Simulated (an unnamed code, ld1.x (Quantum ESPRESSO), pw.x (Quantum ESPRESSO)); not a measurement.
## Equation-of-state test of one PAW potential (rubidium (Rb))

ld1.x (Quantum ESPRESSO) 7.5 input, shortened:

```
&input
   title='Rb', zed=37., rel=1, dft='PBE', iswitch=3,
   config='[Kr] 4d-2 5s1 5p0'
 /
 &inputp
   pseudotype=3, lpaw=.true., tm=.true., lloc=-1, rcloc=2.35,
   nlcc=.true., new_core_ps=.true.,
   which_augfun='BESSEL', rmatch_augfun=1.35
 /
5
4S  1  0   2.00   0.00  1.90  2.20  0.0
5S  2  0   1.00   0.00  1.90  2.20  0.0
4P  2  1   6.00   0.00  2.35  2.75  0.0
5P  3  1   0.00   0.00  2.35  2.75  0.0
4D  3  2  -2.00  -0.05  2.60  2.80  0.0
 &test
   configts(1)='4s2 4p6 5s1 5p0'
 /
```

Atomic tests: configuration tests: test run stopped at test 4 of 5 (negative rho), 1 before it not solved; lowest eigenvalue of the overlap operator: -57.53 (p channel); it is negative, so in a basis up to 400 Ry S is not positive definite.

Crystal test: diamond Rb in pw.x 7.5, no spin, 8³ k-points, Fermi–Dirac smearing 0.01 Ry, cutoffs 40/320 Ry. The lattice is a test structure that the element need not adopt, and mesh and smearing are coarse.

pw.x input:

```
&control
  calculation='scf', prefix='x', pseudo_dir='./', outdir='./tmp', tstress=.true., disk_io='none'
/
&system
  ibrav=0, nat=2, ntyp=1, ecutwfc=40, ecutrho=320, nbnd=17,
  occupations='smearing', smearing='fd', degauss=0.01
/
&electrons
  conv_thr=1e-09, mixing_beta=0.4, electron_maxstep=70
/
ATOMIC_SPECIES
Rb 1.0 Rb.UPF
CELL_PARAMETERS angstrom
  0.00000000 5.21356174 5.21356174
  5.21356174 0.00000000 5.21356174
  5.21356174 5.21356174 0.00000000
ATOMIC_POSITIONS crystal
Rb 0.0000 0.0000 0.0000
Rb 0.2500 0.2500 0.2500
K_POINTS automatic
8 8 8 0 0 0
```

```bash
pw.x < Rb.scf.in > Rb.scf.out
```

How does the run end?

Failed (cdiaghg: S matrix not positive definite). The atomic test gives a lowest overlap eigenvalue of -57.53 in the p channel. The ghost test of this file was not conclusive. Its overlap operator is not positive definite. Atomic configuration tests: test run stopped at test 4 of 5 (negative rho), 1 before it not solved. The logarithmic derivative shows an extra or strongly shifted pseudo pole above the reference energy (p near 1.13 Ry). The log shows:

```
Message from routine setup:
     using ibrav=0 with symmetry is DISCOURAGED, use correct ibrav instead
     lattice parameter (alat)  =      13.9331  a.u.
     unit-cell volume          =    1912.6265 (a.u.)^3
     number of electrons       =        18.00
     number of Kohn-Sham states=           17
     kinetic-energy cutoff     =      40.0000  Ry
     charge density cutoff     =     320.0000  Ry
     scf convergence threshold =      1.0E-09
     Exchange-correlation= SLA  PW   PBX  PBC
     number of k points=    29  Fermi-Dirac smearing, width (Ry)=  0.0100
     Error in routine cdiaghg (33):
     S matrix not positive definite
```
